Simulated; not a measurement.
Computed with an electronic-structure code, DFT PBE, scalar-relativistic, plane waves, PAW. Settings: cutoff 420 eV, Γ-centred meshes spaced at most about 0.3 Å⁻¹ (2π included), Gaussian smearing. No spin polarisation.

All energies are static (0 K, no zero-point motion).

Two forms of CdF2 were relaxed alike.

1.

```yaml
crystal:
  lattice:
    - [0.00000, 2.74054, 2.74054]
    - [2.74054, 0.00000, 2.74054]
    - [2.74054, 2.74054, 0.00000]
  atoms:
    - { symbol: Cd, position: [0.50000, 0.50000, 0.50000] }
    - { symbol: F, position: [0.25000, 0.25000, 0.25000] }
    - { symbol: F, position: [0.75000, 0.75000, 0.75000] }
```

2.

```yaml
crystal:
  lattice:
    - [5.20137, 0.00000, 0.00000]
    - [0.00000, 5.20137, 0.00000]
    - [0.00000, 0.00000, 3.55141]
  atoms:
    - { symbol: Cd, position: [0.00000, 0.00000, 0.00000] }
    - { symbol: Cd, position: [0.50000, 0.50000, 0.50000] }
    - { symbol: F, position: [0.30679, 0.30679, 0.00000] }
    - { symbol: F, position: [0.19321, 0.80679, 0.50000] }
    - { symbol: F, position: [0.69321, 0.69321, 0.00000] }
    - { symbol: F, position: [0.80679, 0.19321, 0.50000] }
```

Question: Which form is favoured at zero pressure, and by what margin per atom?

Answer: They are level within the accuracy (under 1 meV/atom apart). Cell 1 has the fluorite type, space group Fm-3m (No. 225), 13.7 Å³/atom and a gap of 2.92 eV on its mesh; cell 2 has the rutile type, space group P4_2/mnm (No. 136), 16.0 Å³/atom and a gap of 2.92 eV. Counting F atoms around Cd (those within 1.25 times the shortest such distance or 1.15 times the sum of covalent radii, 1.27 where that leaves under three; the shortest distance is added where it exceeds 1.18 times the sum of covalent radii), cell 1 has Cd 8 from 2.4 Å and cell 2 has Cd 6. In cell 1, Cd has 8 F at 2.37 Å; F has 4 Cd at 2.37 Å and 6 F at 2.74 Å. In cell 2, around Cd lie 6 F at 2.26–2.27 Å; F has 3 Cd at 2.26–2.27 Å. Origin: cell 1, reached from a cell as deposited in COD, among other starts; cell 2, invented. Checks on cell 1: no imaginary mode on a 2×2×2 q mesh.

Kohn–Sham gaps at this level usually fall short of measured ones. Cells relaxed within their symmetry can be saddle points.
